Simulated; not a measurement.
# Formation energy and levels of the vacancy V_O in CaO (Fm-3m)

Charge states of V_O in CaO (Fm-3m), set against the band edges. Model: a cell of 54 host atoms with 1 O taken out.

Method: place-levels on r2SCAN runs: charge-transition levels and formation energies with image-charge correction and potential alignment at the atomic sites; PAW set soft_1.

**1. The starting structure**

The cell holds 53 atoms: 27 Ca and 26 O. Its edges and angles: a = 10.478 Å, b = 10.478 Å, c = 10.478 Å, α = 60.0°, β = 60.0°, γ = 60.0°. It derives from CaO (space group Fm-3m). Nearest the centre at fractional (0.500, 0.500, 0.500): Ca46 at 2.47 Å, Ca50 at 2.47 Å, Ca34 at 2.47 Å, Ca28 at 2.47 Å, Ca44 at 2.47 Å, Ca32 at 2.47 Å, O26 at 3.49 Å, O24 at 3.49 Å.

Structure file:

```xyz
53
Lattice="0.0000 7.4089 7.4089 7.4089 0.0000 7.4089 7.4089 7.4089 0.0000" Properties=species:S:1:pos:R:3 pbc="T T T"
Ca    0.0000    0.0000    0.0000
O     2.4696    2.4696    2.4696
Ca    2.4696    2.4696    0.0000
O     4.9392    4.9392    2.4696
Ca    4.9392    4.9392    0.0000
O     7.4089    7.4089    2.4696
Ca    2.4696    0.0000    2.4696
O     4.9392    2.4696    4.9392
Ca    4.9392    2.4696    2.4696
O     7.4089    4.9392    4.9392
Ca    7.4089    4.9392    2.4696
O     9.8785    7.4089    4.9392
Ca    4.9392    0.0000    4.9392
O     7.4089    2.4696    7.4089
Ca    7.4089    2.4696    4.9392
O     9.8785    4.9392    7.4089
Ca    9.8785    4.9392    4.9392
O    12.3481    7.4089    7.4089
Ca    0.0000    2.4696    2.4696
O     2.4696    4.9392    4.9392
Ca    2.4696    4.9392    2.4696
O     4.9392    7.4089    4.9392
Ca    4.9392    7.4089    2.4696
O     7.4089    9.8785    4.9392
Ca    2.4696    2.4696    4.9392
O     4.9392    4.9392    7.4089
Ca    4.9392    4.9392    4.9392
Ca    7.4089    7.4089    4.9392
O     9.8785    9.8785    7.4089
Ca    4.9392    2.4696    7.4089
O     7.4089    4.9392    9.8785
Ca    7.4089    4.9392    7.4089
O     9.8785    7.4089    9.8785
Ca    9.8785    7.4089    7.4089
O    12.3481    9.8785    9.8785
Ca    0.0000    4.9392    4.9392
O     2.4696    7.4089    7.4089
Ca    2.4696    7.4089    4.9392
O     4.9392    9.8785    7.4089
Ca    4.9392    9.8785    4.9392
O     7.4089   12.3481    7.4089
Ca    2.4696    4.9392    7.4089
O     4.9392    7.4089    9.8785
Ca    4.9392    7.4089    7.4089
O     7.4089    9.8785    9.8785
Ca    7.4089    9.8785    7.4089
O     9.8785   12.3481    9.8785
Ca    4.9392    4.9392    9.8785
O     7.4089    7.4089   12.3481
Ca    7.4089    7.4089    9.8785
O     9.8785    9.8785   12.3481
Ca    9.8785    9.8785    9.8785
O    12.3481   12.3481   12.3481
```

Known beforehand: the electronic dielectric constant, 3.85, and the static one, 16.67, computed on the host (DFPT, PBEsol, on the r2SCAN cell), and a cell off the functional's own equilibrium shifts the ionic part.

The relaxed host is scaled by +3.0 % along all axes; the dielectric constants are those of the unstrained host.

The cell's shortest repeat is 10.5 Å.

**2. Charge states**

A transition level is the Fermi level at which two charge states cost the same, so each charge needs its own total energy, at its own relaxed structure.

Random displacements of about 0.05 Å break the site symmetry at the start, so that the relaxation can reach a distorted minimum if there is one. Forces are taken at one point at (¼, ¼, ¼). The cell holds 1 electron more than the neutral one, with a uniform background that keeps it neutral on the whole. The electron count is odd, so at least one spin is unpaired; this run locks the moment at 1 μB.

The sampling was tested on the host first: at the k-points planned (1x1x1 shifted 0.25 0.25 0.25) its energy lies 0.005 eV an atom from the dense-mesh value, under the bound of 0.02 eV set for this test; that bounds the host's error, not the defect's.

One of the inputs; charge, spin and start change from state to state.

Contents of qm1_M1.relax/input.yaml:

```yaml
crystal:
  lattice:
    - [0.0, 2.46962316, 2.46962316]
    - [2.46962316, 0.0, 2.46962316]
    - [2.46962316, 2.46962316, 0.0]
  atoms:
    - { symbol: Ca, position: [0.0, 0.0, 0.0] }
    - { symbol: O, position: [0.5, 0.5, 0.5] }
  supercell: [3, 3, 3]
  defects: [{ vacancy: 27 }]
total_charge: -1
basis:
  ecutwfc: 500
  xc_grid: 2
hamiltonian:
  xc: r2scan
  pseudopotentials: { kind: paw, paw: { folder: soft_1 } }
kpoints:
  mp_grid: { grid: [1, 1, 1], shift: [0.25, 0.25, 0.25] }
magnetization:
  spin_polarized: true
  initial_magnetization: 1
  spin_locking: { lock_magnetization: hard }
scf:
  occupations: { method: fixed }
  max_iter: 80
output:
  forces: true
  charged_corrections: { epsilon: 3.85, static_epsilon: 16.67 }
relax:
  f_tol: 0.02
  max_steps: 80
  random_displacement: { amplitude: 0.05, seed: 5932 }
checkpoint:
  write: "../qm1_M1.relax.run"
  compress: false
  write_wavefunctions: true
  write_every: 100000
```

Started as:

```sh
$ dft run input.yaml --threads 4 --pin off --max-ram 15073MiB --backend cpu --events-out ev --progress --plain --runs-dir out
```

Defect states can disperse in a cell of this size, so the energy is taken again at a 2×2×2 shifted mesh, on the relaxed structure.

The run of this state that the levels use, under r2SCAN:

Contents of qm1_M1.point/input.yaml:

```yaml
crystal:
  checkpoint: "../qm1_M1.relax.run"
  host: checkpoint
total_charge: -1
basis:
  ecutwfc: 500
  xc_grid: 2
hamiltonian:
  xc: r2scan
  pseudopotentials: { kind: paw, paw: { folder: soft_1 } }
kpoints:
  mp_grid: { grid: [2, 2, 2], shift: [0.5, 0.5, 0.5] }
magnetization:
  spin_polarized: true
  initial_magnetization: 1
  spin_locking: { lock_magnetization: hard }
scf:
  occupations: { method: fermi_dirac, width: 0.01 }
  max_iter: 80
output:
  forces: true
  eigenvalues: true
  charged_corrections:
    epsilon: 3.85
    static_epsilon: 16.67
    defect_position: [0.5, 0.5, 0.5]
  eigenstates: { localisation: true }
  populations: true
  efg: {}
checkpoint:
  read: "../qm1_M1.relax.run"
  write: "../qm1_M1.point.run"
  compress: false
  write_wavefunctions: false
  write_every: 100000
```

Relaxations under r2SCAN at one point at (¼, ¼, ¼); times on 4 threads of Arm Neoverse V2, shared host:

| charge | moment (μB) | occupations | outcome | steps | largest displacement against the far atoms (Å) | time |
| --- | --- | --- | --- | --- | --- | --- |
| −1 | 1 | fixed | converged | 8 | 0.09 | 4.5 min |
| 0 | 0 | fixed | converged | 7 | 0.08 | 90 s |
| +1 | 1 | fixed | converged | 5 | 0.15 | 2.7 min |
| +2 | 0 | fixed | converged | 5 | 0.23 | 73 s |

Single points under r2SCAN at a 2×2×2 shifted mesh; times on 4 threads of Arm Neoverse V2, shared host:

| charge | moment (μB) | occupations | outcome | time |
| --- | --- | --- | --- | --- |
| −1 | 1 | fermi-dirac | converged | 3.4 min |
| 0 | 0 | fermi-dirac | converged | 92 s |
| +1 | 1 | fermi-dirac | converged | 3.1 min |
| +2 | 0 | fermi-dirac | converged | 86 s |

Distances (Å) from the ideal centre to the nearest atoms after relaxation with r2SCAN:

| charge | moment (μB) | 1. | 2. | 3. | 4. | 5. | 6. |
| --- | --- | --- | --- | --- | --- | --- | --- |
| −1 | 1 | Ca 2.55 | Ca 2.55 | Ca 2.56 | Ca 2.56 | Ca 2.56 | Ca 2.57 |
| 0 | 0 | Ca 2.54 | Ca 2.55 | Ca 2.55 | Ca 2.56 | Ca 2.56 | Ca 2.56 |
| +1 | 1 | Ca 2.61 | Ca 2.61 | Ca 2.61 | Ca 2.62 | Ca 2.62 | Ca 2.63 |
| +2 | 0 | Ca 2.69 | Ca 2.69 | Ca 2.70 | Ca 2.70 | Ca 2.70 | Ca 2.70 |

**3. Placing the levels, r2SCAN**

A charged cell interacts with its images and the background, and its potential has another zero than the host's. place-levels removes the first by a point-charge model, screened by the static dielectric constant since the ions have relaxed around the charge, and the second by comparing potentials at atoms far from the defect.

The host is a run of the defect-free crystal in the same cutoffs, grids and k-points, so that basis and sampling errors cancel in part in the differences. Its band edges come from a run of the primitive cell that searches the zone for them. Chemical potentials are energies per atom of O (O2 molecule), run with the same functional and cutoff.

Contents of levels.point.yaml:

```yaml
host:
  run: host.point.run
  levels_from: { run: edges.point.run }
states: [qm1_M1.point.run, q0.point.run, qp1_M1.point.run, qp2.point.run]
geometry_from:
  qm1_M1.point.run: qm1_M1.relax.run
  q0.point.run: q0.relax.run
  qp1_M1.point.run: qp1_M1.relax.run
  qp2.point.run: qp2.relax.run
chemical_potentials:
  O:
    energy: -565.989614
    dataset: <sha256 of the dataset>
epsilon: 3.85
static_epsilon: 16.67
vertical:
  - { from: qm1_M1.point.run, to: qm1_M1.point_neutral.run }
  - { from: qp1_M1.point.run, to: qp1_M1.point_neutral.run }
  - { from: qp2.point.run, to: qp2.point_neutral.run }
```

Started as:

```sh
$ dft place-levels levels.point.yaml -- --threads 4 --pin off --max-ram 15073MiB
```

Numbers of over 12 decimals in the logs are rounded to 6 here.

The log of the run:

```text
[... repeated set-up lines and file paths are left out, and long positions are rounded to six places ...]
(+2/+1) 1.564 eV above the valence edge, 2.635 eV under the conduction edge
(+1/0) 3.106 eV above the valence edge, 1.094 eV under the conduction edge
(0/-1) 4.231 eV above the valence edge (+4.499 eV without the band-filling correction), in the conduction band
formation energy of charge +2: +2.240 eV with the Fermi level at the valence edge
formation energy of charge +1: +3.804 eV with the Fermi level at the valence edge
formation energy of charge 0: +6.910 eV with the Fermi level at the valence edge
formation energy of charge -1: +11.141 eV with the Fermi level at the valence edge
vertical -1 to 0: no energy, since no alignment is typed
  the change from vertical[0].from (qm1_M1.point.run) to vertical[0].to (qm1_M1.point_neutral.run): by its potential at epsilon 3.85 it stands at 0.998 0.003 0.999, with an rms radius of about 7.0 Å (4.0 4.0 4.0 Å across the planes of the cell's vectors); [...]
vertical +1 to 0: no energy, since no alignment is typed
  the change from vertical[1].from (qp1_M1.point.run) to vertical[1].to (qp1_M1.point_neutral.run): by its potential at epsilon 3.85 it stands at 0.500 0.499 0.499, with an rms radius of about 1.3 Å (0.7 0.7 0.7 Å across the planes of the cell's vectors); [...]
vertical +2 to 0: no energy, since no alignment is typed
  the change from vertical[2].from (qp2.point.run) to vertical[2].to (qp2.point_neutral.run): by its potential at epsilon 3.85 it stands at 0.500 0.500 0.499, with an rms radius of about 1.3 Å (0.8 0.8 0.8 Å across the planes of the cell's vectors); [...]
  edges by r2scan of host.levels_from (edges.point.run), its mesh sampled to repeats of 34.93 Å (the valence edge +0.082 eV and the conduction edge -0.209 eV from those of the host's own run), gap 4.199 eV; the host is sampled to repeats of 20.96 Å
  the defect's cells are sampled to repeats of 20.96 Å, like sampling
  charge +2: -64083.3185 eV with its correction of +0.422 eV, at epsilon 16.67, aligned at sites: -0.0561 eV, mean over 21 atomic sites at or beyond 5.24 Å from the defect at [0.5000, 0.5000, 0.5000], with -0.000000 for the charge's moments and without [...]
  charge +1: -64075.2499 eV with its correction of +0.063 eV, at epsilon 16.67, aligned at sites: -0.0705 eV, mean over 21 atomic sites at or beyond 5.24 Å from the defect at [0.5000, 0.5000, 0.5000], with +0.000000 for the charge's moments and without [...]
  charge 0: +0.000 eV for its dipole among its images, +0.000 omitted
  charge -1: -64054.6362 eV with its correction of +0.160 eV, at epsilon 16.67, aligned at sites: -0.0261 eV, mean over 21 atomic sites at or beyond 5.24 Å from the defect at [0.5000, 0.5000, 0.5000], with +0.000000 for the charge's moments and without [...]
  states[0] (qm1_M1.point.run): levels filled in part (TS 0.003 eV): its energy is of no whole electron's
  of states[3] (qp2.point.run): its alignment with the host at atomic sites is doubtful: the cell is too small to show whether the defect's potential has decayed: take a larger one
  of states[2] (qp1_M1.point.run): its alignment with the host at atomic sites is doubtful: the cell is too small to show whether the defect's potential has decayed: take a larger one; stability_check_not_made
  of states[1] (q0.point.run): its alignment with the host at atomic sites is doubtful: the cell is too small to show whether the defect's potential has decayed: take a larger one
  of states[0] (qm1_M1.point.run): it parts from the run at its places by a charge that spreads by about 4 Å along one vector (1.5 Å or more is wide), by its potential at epsilon 3.85, taken for that of held ions (one typed too small widens it), where the [...]
  vertical[0].from (qm1_M1.point.run): levels filled in part (TS 0.003 eV): its energy is of no whole electron's
  of vertical[0].from (qm1_M1.point.run): its moments are held at its close (magnetization.spin_locking), by a field of 0.083 eV a Bohr magneton, and its energy and levels are of the state that this holds: a run that lets them go can end lower; [...]
  of vertical[1].from (qp1_M1.point.run): stability_check_not_made
  vertical[2].to (qp2.point_neutral.run): levels filled in part (TS 0.002 eV): its energy is of no whole electron's
```

It took 0.44 s on 4 threads of Arm Neoverse V2, shared host.

Levels between the charges placed, in eV above the valence top:

|  | gap (eV) | (+2/+1) | (+1/0) | (0/−1) |
| --- | --- | --- | --- | --- |
| r2SCAN | 4.20 | 1.56 | 3.11 | 4.23 |

Corrections by state:

| charge | moment (μB) | image terms and alignment (eV) | band filling (eV) | ε used | over the lowest of its charge, as the program ranks them, band filling apart (eV) |
| --- | --- | --- | --- | --- | --- |
| +2 | 0.0 | 0.422 | - | 16.67 | 0.000 |
| +1 | 1.0 | 0.063 | - | 16.67 | 0.000 |
| 0 | 0.0 | 0.000 | - | - | 0.000 |
| −1 | 1.0 | 0.160 | -0.269 | 16.67 | 0.000 |

The charged structures listed were also run neutral, and place-levels reads from each pair, by the potential or the spins, how wide the charge is by which they differ; that can be the carrier of either run.

| charge | rms radius (Å) | spread where it is widest against the cell (Å) | wide from (Å) | reading |
| --- | --- | --- | --- | --- |
| +2 | 1.3 | 0.76 | 1.48 | narrow |
| +1 | 1.3 | 0.73 | 1.48 | narrow |
| −1 | 7.0 | 4.04 | 1.48 | wide |

The neutral runs of these pairs need not share the spin of the lowest neutral state, and very wide values only mean spread over the cell.

From the program's caveats on the states, each cut to its opening words:

- charge +2, +1 (1 μB), 0, −1 (1 μB): its alignment with the host at atomic sites is doubtful: the cell is too small to show whether the defect's potential has decayed: take a larger one
- charge +1 (1 μB), −1 (1 μB): flagged: stability check not made
- charge −1 (1 μB): it parts from the run at its places by a charge that spreads by about 4 Å along one vector (1.5 Å or more is wide), by its potential at epsilon 3.85, taken for [...]
- charge −1 (1 μB): a band-filling correction moves a carrier to the host's band edge, which changes its energy by -0.269 eV
- charge −1 (1 μB): its moments are held at its close (magnetization.spin_locking), by a field of 0.083 eV a Bohr magneton, and its energy and levels are of the state that this [...]

The host's formation energy from the elements is -3.180 eV per atom at this strain; it sets how far the chemical potentials can move.

Limit set by the element alone; other compounds of these elements are not counted. Chemical potentials from the elements' reference states: Ca 0.00 eV, O -6.36 eV. Formation energy by charge state (Ca-rich; gap 4.20 eV):

| charge | at valence top (eV) | at conduction bottom (eV) | correction included (eV) |
| --- | --- | --- | --- |
| +2 | -4.12 | 4.28 | 0.42 |
| +1 | -2.55 | 1.64 | 0.06 |
| 0 | 0.55 | 0.55 | 0.00 |
| −1 | 4.78 | 0.58 | -0.11 |

| Fermi level (eV) | lowest formation energy (eV) |
| --- | --- |
| 0.00 | -4.12 |
| 0.38 | -3.36 |
| 0.76 | -2.59 |
| 1.14 | -1.83 |
| 1.53 | -1.07 |
| 1.91 | -0.65 |
| 2.29 | -0.26 |
| 2.67 | 0.12 |
| 3.05 | 0.50 |
| 3.44 | 0.55 |
| 3.82 | 0.55 |
| 4.20 | 0.55 |

Limit set by the element alone; other compounds of these elements are not counted. Chemical potentials from the elements' reference states: O 0.00 eV, Ca -6.36 eV. Formation energies (O-rich), with the Fermi level at the valence top and at the conduction bottom (gap 4.20 eV):

| charge | at valence top (eV) | at conduction bottom (eV) | correction included (eV) |
| --- | --- | --- | --- |
| +2 | 2.24 | 10.64 | 0.42 |
| +1 | 3.80 | 8.00 | 0.06 |
| 0 | 6.91 | 6.91 | 0.00 |
| −1 | 11.14 | 6.94 | -0.11 |

```json
{"Fermi level (eV)": "0.00", "lowest formation energy (eV)": "2.24"}
{"Fermi level (eV)": "0.38", "lowest formation energy (eV)": "3.00"}
{"Fermi level (eV)": "0.76", "lowest formation energy (eV)": "3.77"}
{"Fermi level (eV)": "1.14", "lowest formation energy (eV)": "4.53"}
{"Fermi level (eV)": "1.53", "lowest formation energy (eV)": "5.29"}
{"Fermi level (eV)": "1.91", "lowest formation energy (eV)": "5.71"}
{"Fermi level (eV)": "2.29", "lowest formation energy (eV)": "6.10"}
{"Fermi level (eV)": "2.67", "lowest formation energy (eV)": "6.48"}
{"Fermi level (eV)": "3.05", "lowest formation energy (eV)": "6.86"}
{"Fermi level (eV)": "3.44", "lowest formation energy (eV)": "6.91"}
{"Fermi level (eV)": "3.82", "lowest formation energy (eV)": "6.91"}
{"Fermi level (eV)": "4.20", "lowest formation energy (eV)": "6.91"}
```

**4. The same at the relaxations' own k-points**

The relaxations' own energies give the levels at their sampling, for comparison.

Contents of levels.relax_mesh.yaml:

```yaml
host:
  run: host.relax.run
  levels_from: { run: edges.relax.run }
states: [qm1_M1.relax.run, q0.relax.run, qp1_M1.relax.run, qp2.relax.run]
chemical_potentials:
  O:
    energy: -565.989614
    dataset: <sha256 of the dataset>
```

Started as:

```sh
$ dft place-levels levels.relax_mesh.yaml -- --threads 4 --pin off --max-ram 15073MiB
```

The log of the run:

```text
(+2/+1) 1.526 eV above the valence edge, 2.673 eV under the conduction edge
(+1/0) 3.042 eV above the valence edge, 1.158 eV under the conduction edge
[...]
formation energy of charge +2: +2.208 eV with the Fermi level at the valence edge
formation energy of charge +1: +3.734 eV with the Fermi level at the valence edge
formation energy of charge 0: +6.776 eV with the Fermi level at the valence edge
formation energy of charge -1: +11.015 eV with the Fermi level at the valence edge
  edges by r2scan of host.levels_from (edges.relax.run), its mesh sampled to repeats of 34.93 Å (the valence edge +0.070 eV and the conduction edge -0.439 eV from those of the host's own run), gap 4.200 eV; the host is sampled to repeats of 10.48 Å
[... the lines on each state left out ...]
```

Elapsed: 0.14 s, on 4 threads.

Levels between neighbouring charges, in eV above the valence top:

|  | gap (eV) | (+2/+1) | (+1/0) | (0/−1) |
| --- | --- | --- | --- | --- |
| one point at (¼, ¼, ¼) | 4.20 | 1.53 | 3.04 | 4.24 |
| a 2×2×2 shifted mesh | 4.20 | 1.56 | 3.11 | 4.23 |

Going from one point at (¼, ¼, ¼) to a 2×2×2 shifted mesh moves the levels that carry no band-filling term by up to 0.06 eV and formation energies against the elements by up to 0.13 eV; band-filling terms, which differ between samplings, are in these energies.

**5. Outcome**

```
gap of the host                                                          : 4.20 eV (r2SCAN)
level (plus 2/plus 1)                                                    : 1.56 eV above the valence top
level (plus 1/0)                                                         : 3.11 eV above the valence top
level (0/minus 1)                                                        : 4.23 eV above the valence top, past the conduction bottom (4.50 eV above the valence top without the band-filling term)
lowest of the charges placed, just above the valence top (0.02 eV)       : +2
lowest of the charges placed, just below the conduction bottom (0.02 eV) : 0
lowest formation energy at mid-gap of the charges run, Ca-rich           : -0.46 eV
lowest formation energy at mid-gap of the charges run, O-rich            : 5.90 eV
```

In words: Of the charges placed (−1, 0, +1 and +2), the lowest changes at 1.56 eV (+2/+1) and 3.11 eV (+1/0) above the valence top, in a gap of 4.20 eV. Charges above +2 were not placed, so these runs say nothing of levels that involve them. States placed: +2 at 0 μB; +1 at 1 μB; 0 at 0 μB; −1 at 1 μB. Other spin states or structures, where not listed, weren't placed. The program finds carriers beyond a band edge of the host and adds a band-filling term at charge −1 (-0.27 eV); steps to such a charge show no bound level, and a defect level inside a band would be read the same way. Going from one point at (¼, ¼, ¼) to a 2×2×2 shifted mesh moves the levels that carry no band-filling term by up to 0.06 eV and formation energies against the elements by up to 0.13 eV; band-filling terms, which differ between samplings, are in these energies. The program doubts the alignment of potentials for at least one state, a sign that the cell is small. Limits: r2SCAN makes the gap too small and tends to spread out bound carriers; where a gas molecule sets a chemical potential or the host's formation energy, its binding is uncorrected.

[Logs are printed without paths, hosts, clocks, repeated set-up lines and the standing remarks that a program may print on its own settings, such as how far it seeks lower states.]

[Hosts, paths, dates, database ids (printed as entryN), source tags and the programs' standing remarks are cut or masked in the printed files.]

[Where a table of states has a column of steps, it counts the stored structures, which are thinned; the runs took as many ionic steps or more.]

[A defect's name tells the site on which it was built; relaxed atoms can leave that site.]

[For some hosts the program warned that the k-mesh of the response run may be too coarse for force constants and the static dielectric constant; such warnings are not shown here.]
